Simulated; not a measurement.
## An added Mg started as a split pair with a Ga atom in zincblende GaP, 65 atoms, charge +2

All numbers come from an electronic-structure code (PAW, plane waves, no spin–orbit coupling) at the single k point (¼, ¼, ¼) without its symmetry partners. The atoms were relaxed with PBEsol in a fixed cell; other functionals are single points on those atoms unless said otherwise. The valence top and gap of the host come from its small cell on a dense mesh, with the band extrema sought between the mesh points, lined up by the mean potential, PBEsol gap 1.45 eV, HSE06 gap 2.24 eV. The charge correction uses an assumed dielectric constant of 11.1.

Cell: a = 10.877 Å, b = 10.877 Å, c = 10.877 Å, α = 90.00°, β = 90.00°, γ = 90.00°.

Nearest atoms after relaxation, from the placed atom (for vacancies from the middle of the vacant sites): Ga at 2.58 Å, Ga at 2.58 Å, Ga at 2.58 Å, Ga at 2.59 Å, P at 2.71 Å, P at 2.71 Å, P at 2.71 Å, P at 2.73 Å.

Chemical potentials μ are those of reference phases of the elements at zero temperature by the same functional (the usual solids, diamond for C, grey Sn, and the molecules H2, N2, O2, F2, Cl2, Br2 and S8).

```tsv
functional	E(defect) − E(host) − Σ nμ + q·E_VBM (eV)	monopole (eV)	alignment (eV)	formation energy at E_F = VBM (eV)	moment (μB)	wall time, shared host
PBEsol	-0.32	0.68	0.09	0.45	0 (no spin)	11 s on NVIDIA GB200 (relaxation)
```

Question: Estimate the formation energy and moment that HSE06 gives on these atoms.

Answer: -0.10 eV at E_F = VBM (-0.88 eV before the monopole term 0.68 eV and the alignment 0.10 eV), moment 0 (no spin).

Question: How does the monopole term follow by hand for this cubic cell?

Answer: q²·α·e²/(4πε₀)/(2εL) with the Madelung constant α = 2.837 and e²/4πε₀ = 14.40 eV·Å: 4 × 2.837 × 14.40 / (2 × 11.1 × 10.877) = 0.68 eV.

HSE06 one-electron levels near the gap (the ten most localised at most), from the host's valence top, not corrected for the charge's images:

| level (eV) | spin | filling | atoms sharing it | element of the atom with most weight |
| --- | --- | --- | --- | --- |
| -0.18 | both | 2.00 | 51.5 | spread |
| -0.18 | both | 2.00 | 51.5 | spread |
| 2.41 | both | 0.00 | 36.1 | spread |

All elements are taken at their own reference at once; growth conditions shift these energies, within the limits that competing phases set.

One k point and a cell of this size can leave errors of several tenths of an eV in such numbers.
